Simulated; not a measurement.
The calculation used DFT PBE, scalar-relativistic, plane waves, PAW. Cutoff 420 eV, Γ-centred meshes of about 0.25 Å⁻¹ or finer for metals and 0.3 Å⁻¹ for insulators (2π included), Gaussian smearing. No spin polarisation.

Structures of Ga3B2As, relaxed with PBE:

#1.

Space group P3m1 (No. 156). a = 3.066 Å, b = 3.066 Å, c = 10.889 Å, α = 90.00°, β = 90.00°, γ = 120.00°
```tsv
atom	site	symmetry	x	y	z
Ga	1b	3m.	0.3333	0.6667	0.6056
Ga	1a	3m.	0.0000	0.0000	0.1462
Ga	1a	3m.	0.0000	0.0000	0.8218
B	1b	3m.	0.3333	0.6667	0.9838
B	1c	3m.	0.6667	0.3333	0.9882
As	1b	3m.	0.3333	0.6667	0.3495
```

#2.

Space group C2/m (No. 12). a = 5.768 Å, b = 7.884 Å, c = 5.243 Å, α = 90.00°, β = 120.20°, γ = 90.00°
| atom | site | symmetry | x | y | z |
| --- | --- | --- | --- | --- | --- |
| Ga | 4f | -1 | 0.2500 | 0.2500 | 0.5000 |
| Ga | 2b | 2/m | 0.5000 | 0.0000 | 0.0000 |
| B | 4i | m | 0.6188 | 0.0000 | 0.4504 |
| As | 2a | 2/m | 0.0000 | 0.0000 | 0.0000 |

With PBE the energies per atom relative to #1 are: #2 +224 meV.

Problem. What do the differences become with r2SCAN (500 eV) at these PBE geometries?

Solution. The order stays #1 < #2.

```csv
cell,group,"coarse PBE screen (meV/atom, to 10)","PBE, fine mesh (meV/atom)",r2SCAN at the PBE cell (meV/atom),r2SCAN pressure (GPa),gap PBE (eV),gap r2SCAN (eV)
#1,P3m1,0,0,0,-2.4,0.00,0.00
#2,C2/m,200,224,176,-1.9,0.00,0.00
```

Energies count from #1, gaps are read on the mesh, and pressure is positive in compression.

Even the lowest cell shown lies +0.26 eV/atom against the elements' standard structures at this level. #1 has imaginary phonons (to 119i cm⁻¹), so it is a saddle point at this level. Other cells relaxed within their symmetry can be saddle points.

Wall times, where recorded: r2SCAN single point (2 runs, 6 atoms), 42 to 74 s each on one thread; PBE cell relaxation (2 runs, 6 atoms), 2.6 to 5.4 min each on one thread; PBE phonon run, 20 min on 3 threads. They ran on Intel Xeon Platinum 8259CL (Skylake/Cascade Lake). Launch command of the longest: `dft run input.yaml --threads 3 --pin off --max-ram 7680MiB --backend cpu --events-out ev --progress --plain --runs-dir out`. The times give a sense of scale, and aren't a controlled comparison. The hosts were shared with other jobs. The program was a development build.
